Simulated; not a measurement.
Input

```yaml
crystal:
  lattice:
    - [-1.3185151487, 1.6041993636, 1.1759838543]
    - [1.6041993636, -1.3185151487, 1.1759838543]
    - [2.6858192531, 2.6858192531, -0.6527526914]
  atoms:
    - { symbol: Mn, position: [0.0416692098, 0.9583307902, 1.0] }
    - { symbol: Mn, position: [0.7083307902, 0.2916692098, 0.5] }
hamiltonian:
  xc: pbesol
  pseudopotentials:
    kind: paw
    paw:
      Mn: "pseudopotentials/Mn.paw"
basis:
  ecutwfc: 420
  fft_grid_basis: typed
kpoints:
  mp_grid: { grid: [17, 17, 9], shift: [0, 0, 0] }
magnetization:
  spin_polarized: false
scf:
  occupations: { method: fermi_dirac, width: 0.1 }
  lower_state_search: "off"
output:
  stress: true
```

Terminal output

```
Warning: 8 symmetry operations that the atoms keep within the bar at which the run's group was sought (crystal.symmetry.tolerance 1.0e-5, or twice it) were not taken beside the 4 unitary ones that the detection took (of a slab, those that keep its plane). If the more symmetric cell is meant, write the vectors of crystal.lattice to more decimals, or, with the positions in fractional coordinates, give it by lengths and angles (which lays the cell in the standard orientation, to which the deck's other Cartesian keys then refer), with the lengths that are meant to be equal typed equal, the angles likewise, and each angle that the symmetry fixes typed at its exact value (of a frozen-density pass: in the run whose state it reads). The detection then takes those 8 too, where the atoms keep them as a group. The lattice (crystal.lattice as typed, or as saved on a frozen-density pass laid at its state's geometry) misses each of them by more than the tolerance, the farthest off changing a squared length by the fraction 7.5e-5. The run does not impose them: its cell is that one, or, where this deck is also told that its lattice was moved onto its group, that cell laid onto the operations that were taken. If the cell is strained on purpose, what lies past the tolerance is rightly left out.
Warning: the record states the generating functional pbe (its physics header spells it `PBE`), which answers neither for hamiltonian.xc's functional nor for the pbesol family's — results may be inconsistent (PPs are generated against a specific XC)
Engine: dft, aarch64-unknown-linux-gnu
Pseudopotentials: kind: paw
Pseudopotential: Mn, paw, valence charge 15, recommended cutoff 420 eV (normal) 
Functional definition: PBEsol
  exchange = pbesol_x
  correlation = pbesol_c
Crystal: 2 atoms, lattice volume = 19.008 Å³
Basis set: ecut = 420 eV, 373 PW (Γ)
Bands: 19, of which v1, the nominal top of the filled ones, is band 15 counted from 1 (14 counted from 0)
Symmetry: 4 space group operations
Space group: C2/c (ITA 15), of the structure as read, at distance tolerance 2.7e-5 Å
k-points: 693 of 2601
Non-local potential: Mn, projectors of the file, l = 0: 3, l = 1: 2, l = 2: 3, l = 3: 1
PAW form: soft (Blöchl's): semilocal exchange-correlation on the pseudo side does not see the compensation charge
PAW frozen core: Mn, regenerated for the run's functional, and the local potential with it (the file was generated under x = pbe(κ = 0.804, μ = 0.2195149727645171), c = pbe(β = 0.06672455060314922))
PAW one-centre angular grid: Mn, 590 points (default); XC on 64 Gauss nodes
Initial density: superposition of atomic densities (neutral atoms: chi_scale 0, normalization atom), corrected by the library's trained network
Initial wavefunctions: pseudopotential atomic-orbital guess
Functional: x = pbesol(κ = 0.804, μ = 0.12345679012345678), c = pbesol(β = 0.046)
SCF iter   1: F=—  HF=-7737.441804 eV  |F-HF|=—  |Δ(HF+E_count)|=         —  Δρ=1.68e-2  dr2=2.76e-2  ethr=1.77e-3  ⟨swp⟩=3.4  Hψ=48111  notcnv=0
SCF iter   2: F=—  HF=-7737.436488 eV  |F-HF|=—  |Δ(HF+E_count)|=   5.32e-3  Δρ=5.33e-3  dr2=2.62e-3  ethr=9.19e-5  ⟨swp⟩=2.5  Hψ=27406  notcnv=0
SCF iter   3: F=—  HF=-7737.436095 eV  |F-HF|=—  |Δ(HF+E_count)|=   3.93e-4  Δρ=1.10e-3  dr2=9.18e-5  ethr=8.75e-6  ⟨swp⟩=2.1  Hψ=19546  notcnv=0
SCF iter   4: F=—  HF=-7737.436092 eV  |F-HF|=—  |Δ(HF+E_count)|=   3.60e-6  Δρ=2.25e-4  dr2=5.14e-6  ethr=3.06e-7  ⟨swp⟩=2.0  Hψ=22139  notcnv=0
SCF iter   5: F=—  HF=-7737.436092 eV  |F-HF|=—  |Δ(HF+E_count)|=   9.31e-7  Δρ=6.97e-5  dr2=3.09e-7  ethr=1.71e-8  ⟨swp⟩=2.1  Hψ=18577  notcnv=0
SCF iter   6: F=-7737.436092 eV  HF=-7737.436092 eV  |F-HF|=2.84e-8  |Δ(HF+E_count)|=   8.18e-8  Δρ=1.85e-5  dr2=3.74e-8  ethr=3.33e-10  ⟨swp⟩=5.1  Hψ=56492  notcnv=0
SCF 1 converged in 6 iterations: F = -7737.436092 eV  dr2 = 3.74e-8
SCF converged after 6 iterations
Free energy (F): -7737.436092 eV
Harris-Foulkes:  -7737.436092 eV  (|F-HF|=2.84e-8)
Internal energy: -7737.357406 eV  (E = F + TS)
E sigma→0 (E₀):  -7737.396749 eV
Entropy (-TS):   -0.078686 eV (-39.343 meV/atom)
Fermi energy:    23.139125 eV
--- Per-component energies (eV) ---
  E_band       = -228.372791
  E_kinetic    = 626.383872
  E_local      = -2863.812963  (includes V_loc(G=0)·N_el)
  E_nonlocal   = 474.950096
  E_hartree    = 1208.733713
  E_xc         = -233.810278
  E_vxc        = -300.944525  (∫ρ·V_xc dr)
  E_paw        = -2532.600073  (= ΣΔE_a)
  E_vpaw       = -582.430556  (= ΣTr[D̂ρ^β])
  E_aug_tail   = -0.000022  (compensation charges beyond the density's cutoff)
  E_ewald      = -4417.541050
  E_core_change = 0.339301  (= ΣΔE_core)
  E_smearing   = -0.078686  (= −TS)
  E_closure    = -0.000000  (closes the sum)
  Σ components = -7737.436092   (vs F -7737.436092, Δ=0.00e0)
--- Stress (GPa, compression-positive) ---
       30.862021       0.001084       0.007212
        0.001084      30.862021       0.007212
        0.007212       0.007212      30.854538
  P = ⅓ Tr σ = 30.8595 GPa (308.595 kbar)
```

The PBEsol equation of state behind this (2 atoms in its input) needed 5.7 s on 2 threads (processor not recorded). The program was a development build.
